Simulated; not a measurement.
# SnS2: from a guess to a relaxed structure

All numbers below come from DFT PBE, scalar-relativistic, plane waves, PAW. Cutoff 420 eV, Gaussian smearing, Γ-centred meshes. Cell and atoms relax first on a coarse mesh and then on a finer one. In between, the cell is made exact in the group found at 0.06 Å. In metals the finer mesh still leaves noise of several meV/atom or more. The steps can't lower the symmetry of their start. No spin polarisation.

The guess for SnS2 was made by a generator: 4-connected net, bridging atoms on its edges (Im-3m, No. 229). The dimensions are guesses.

```cif
data_structure
_symmetry_space_group_name_H-M 'P 1'
_symmetry_Int_Tables_number 1
_cell_length_a 7.3640
_cell_length_b 7.3640
_cell_length_c 7.3640
_cell_angle_alpha 109.471
_cell_angle_beta 109.471
_cell_angle_gamma 109.471
_cell_volume 307.41
loop_
_atom_site_label
_atom_site_type_symbol
_atom_site_fract_x
_atom_site_fract_y
_atom_site_fract_z
_atom_site_occupancy
Sn1 Sn 0.50000 0.00000 0.50000 1
Sn2 Sn 0.50000 0.50000 0.00000 1
Sn3 Sn 0.00000 0.50000 0.50000 1
S1 S 0.50000 0.75000 0.25000 1
S2 S 0.50000 0.25000 0.75000 1
S3 S 0.25000 0.75000 0.50000 1
S4 S 0.75000 0.25000 0.50000 1
S5 S 0.25000 0.50000 0.75000 1
S6 S 0.75000 0.50000 0.25000 1
```

The zero of energy is the elements' standard structures at the same level; no fitted shifts are applied. The references include grey tin.

Problem. What does it relax into?

Solution. The symmetry stays Im-3m (No. 229). The volume per atom grows by 60.1 %, from 34.2 to 54.7 Å³. The shortest distance goes from 2.13 Å (Sn–S) to 2.49 Å (Sn–S). The energy falls by about 1.2 eV/atom (the start's value is from the coarse mesh). Conventional cell: a = 9.947 Å. Sn has 4 S at 2.49 Å; around S lie 2 Sn at 2.49 Å.

```cif
data_structure
_symmetry_space_group_name_H-M 'Im-3m'
_symmetry_Int_Tables_number 229
_cell_length_a 9.9471
_cell_length_b 9.9471
_cell_length_c 9.9471
_cell_angle_alpha 90.000
_cell_angle_beta 90.000
_cell_angle_gamma 90.000
_cell_volume 984.20
loop_
_atom_site_label
_atom_site_type_symbol
_atom_site_symmetry_multiplicity
_atom_site_Wyckoff_symbol
_atom_site_fract_x
_atom_site_fract_y
_atom_site_fract_z
_atom_site_occupancy
Sn1 Sn 6 b 0.00000 0.50000 0.00000 1
S1 S 12 d 0.25000 0.00000 0.50000 1
```

Problem. Give its energy and gap.

Solution. The energy over the elements is +0.43 eV/atom and the gap on the 6×6×6 mesh of the 9-atom cell is 0 eV (a metal).

It can't be a ground state, since the elements alone are lower.

The last run used Gaussian smearing of 0.10 eV. The reference form of S is held partly by dispersion forces, which this level lacks. A structure relaxed within its symmetry needn't be a true minimum. In all, the 3 runs took 44 s on 1 thread of AMD EPYC 9R45 96-Core Processor (Zen 5) (shared host).
